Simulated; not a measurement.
Theory: DFT PBE, scalar-relativistic, plane waves, PAW. Settings: cutoff 420 eV, Γ-centred meshes spaced at most about 0.3 Å⁻¹ (2π included), Gaussian smearing. No spin polarisation in the final relaxations.

Temperature and zero-point effects are left out.

Compare these two cells of Sc3AlN4, each relaxed at this level.

A.

```
CELL_PARAMETERS angstrom
3.11251 -4.43918 0.00000
3.11251 4.43918 0.00000
0.00000 0.00000 3.12302
ATOMIC_POSITIONS crystal
Sc 0.00000 0.50000 0.50000
Sc 0.50000 0.00000 0.50000
Sc 0.50000 0.50000 0.00000
Al 0.00000 0.00000 0.00000
N 0.75298 0.24702 0.00000
N 0.76340 0.76340 0.50000
N 0.23660 0.23660 0.50000
N 0.24702 0.75298 0.00000
```

B.

```
CELL_PARAMETERS angstrom
4.43042 0.00000 0.00000
0.00000 4.43042 0.00000
0.00000 0.00000 4.43042
ATOMIC_POSITIONS crystal
Sc 0.00000 0.00000 0.50000
Sc 0.50000 0.00000 0.00000
Sc 0.00000 0.50000 0.00000
Al 0.50000 0.50000 0.50000
N 0.50000 0.50000 0.00000
N 0.00000 0.50000 0.50000
N 0.50000 0.00000 0.50000
N 0.00000 0.00000 0.00000
```

Question: Which placement of the atoms is lower in energy, and by how much?

Answer: A is lower, by 33 meV/atom. The two share one framework of sites and differ in which element sits where. A has Sc and Al ordered on rock salt sites, space group Cmmm (No. 65), 10.8 Å³/atom and a gap of 0.31 eV on its mesh; B has Sc and Al ordered on rock salt sites, space group Pm-3m (No. 221), 10.9 Å³/atom and a gap of 0.44 eV. Counting N atoms around Al and Sc (those within 1.25 times the shortest such distance or 1.15 times the sum of covalent radii), A and B both have Sc 6, Al 6. In A, Sc on a site of symmetry 2/m has 6 N at 2.20–2.22 Å, 8 Sc at 3.11–3.13 Å and 4 Al at 3.13 Å; Al has 6 N at 2.15–2.19 Å, 10 Sc at 3.11–3.13 Å and 2 Al at 3.12 Å; around N on a site of symmetry m2m lie 1 Al at 2.19 Å and 5 Sc at 2.20–2.25 Å; 2 more sites not described. In B, Sc has 6 N at 2.22 Å, 4 Al at 3.13 Å and 8 Sc at 3.13 Å; around Al lie 6 N at 2.22 Å and 12 Sc at 3.13 Å; N on a site of symmetry 4/mmm has 2 Al at 2.22 Å and 4 Sc at 2.22 Å; 1 more site not described. Both come from invented guesses.

Kohn–Sham gaps at this level usually fall short of measured ones. Cells relaxed within their symmetry can be saddle points.

Of two of the runs behind this (PBE cell relaxation; inputs of 8 atoms), the shorter took 31 s of wall time and the longer 1.8 min, on one thread of Intel Xeon at 2.7 GHz. Launch command: `dft run input.yaml --threads 1 --pin off --max-ram 2560MiB --backend cpu --events-out ev --progress --plain --runs-dir out`. The hosts were shared with other jobs. The program was a development build.
